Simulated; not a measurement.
Theory: DFT PBE, scalar-relativistic, plane waves, PAW. All cells share a 420 eV cutoff and Γ-centred k meshes spaced at most about 0.3 Å⁻¹ (about 0.25 or finer for metals, 2π included). Collinear spin in cells that started with moments and kept them past the coarse steps, no spin elsewhere.

Each of these unrelaxed guesses is relaxed in cell and atoms within its symmetry. A guess keeps its type if space group and coordination stay and the shape of the cell changes little (axis ratios within about 15 %, angles within 6°); the volume may change.

1. In3GaN2

```
In Ga N
1.0
     4.08688    0.00000    0.00000
    -2.04344    3.53934    0.00000
     0.00000    0.00000    7.63868
In Ga N
3 1 2
Direct
  0.00000 0.00000 0.50000
  0.33333 0.66667 0.00000
  0.33333 0.66667 0.50000
  0.00000 0.00000 0.00000
  0.66667 0.33333 0.23545
  0.66667 0.33333 0.76455
```

2. Cs2InPd

```
Cs In Pd
1.0
     4.31715    0.00000    0.00000
     0.00000    4.31715    0.00000
     0.00000    0.00000    8.68121
Cs In Pd
2 1 1
Cartesian
  2.1586 2.1586 2.0456
  2.1586 2.1586 6.6356
  0.0000 0.0000 4.3406
  0.0000 0.0000 0.0000
```

3. CsMoPb4 (collinear spin from parallel moments)

```
Cs Mo Pb
1.0
     0.00000    4.70453    4.70453
     4.70453    0.00000    4.70453
     4.70453    4.70453    0.00000
Cs Mo Pb
1 1 4
Direct
  0.50000 0.50000 0.50000
  0.25000 0.25000 0.25000
  0.87474 0.37579 0.87474
  0.87474 0.87474 0.37579
  0.87474 0.87474 0.87474
  0.37579 0.87474 0.87474
```

4. AsPb4

```
As Pb
1.0
    -3.30525    3.30525    3.51695
     3.30525   -3.30525    3.51695
     3.30525    3.30525   -3.51695
As Pb
1 4
Direct
  0.00000 0.00000 0.00000
  0.77127 0.77127 0.54255
  0.22873 0.22873 0.45745
  0.22873 0.77127 0.00000
  0.77127 0.22873 0.00000
```

5. La2SnO

```
La Sn O
1.0
     5.22612    0.00000    0.00000
    -2.61306    4.52595    0.00000
     0.00000    0.00000    5.03560
La Sn O
2 1 1
Direct
  0.33333 0.66667 0.50000
  0.66667 0.33333 0.50000
  0.00000 0.00000 0.00000
  0.00000 0.00000 0.50000
```

Q: Which guesses survive the relaxation?

A: Guesses 2, 3 and 5 keep their type.

| guess | kept | start group | end group | V start (Å³/atom) | V end | b/a and c/a, end over start | nearest neighbours start | nearest neighbours end |
| --- | --- | --- | --- | --- | --- | --- | --- | --- |
| 1 | no | P-6m2 | P-6m2 | 18.4 | 27.1 | 1.00, 0.55 | Ga 3, In 3, N 12 | Ga 5, In 5/11, N 1 |
| 2 | yes | P4/mmm | P4/mmm | 40.4 | 41.7 | 1.00, 1.01 | Cs 9, In 14, Pd 8 | Cs 9, In 14, Pd 8 |
| 3 | yes | F-43m | F-43m | 34.7 | 34.8 | 1.00, 1.00 | Cs 16, Mo 16, Pb 6 | Cs 16, Mo 16, Pb 6 |
| 4 | no | I4/mmm | I4/mmm | 30.7 | 34.1 | 1.00, 0.80 | As 4, Pb 1 | As 4, Pb 5 |
| 5 | yes | P6/mmm | P6/mmm | 29.8 | 25.0 | 1.00, 0.92 | La 6, O 2, Sn 2 | La 6, O 2, Sn 2 |

Neighbours count within 15 % of an atom's shortest distance; end groups are read at 0.02 Å (0.05 Å in metals).

Spin–orbit coupling, which can matter for Pb, is left out. A magnetic state wasn't ruled out in cells without spin, among them AsPb4 I4/mmm. The magnetic state reached may not be the lowest. Cells relaxed within their symmetry can be saddle points.

In counts of neighbours, a slash parts the counts of unlike sites.

Timing: 5 of the runs behind this (PBE cell relaxation; inputs of 4 to 6 atoms) needed 96 s to 6.9 min of wall time each (median 3.5 min), on one thread of Arm Neoverse V1 or Arm Neoverse V2. Launch command: `dft run input.yaml --threads 1 --pin off --max-ram 2560MiB --backend cpu --events-out ev --progress --plain --runs-dir out`. The hosts were shared, so the times are rough. The program was a development build.
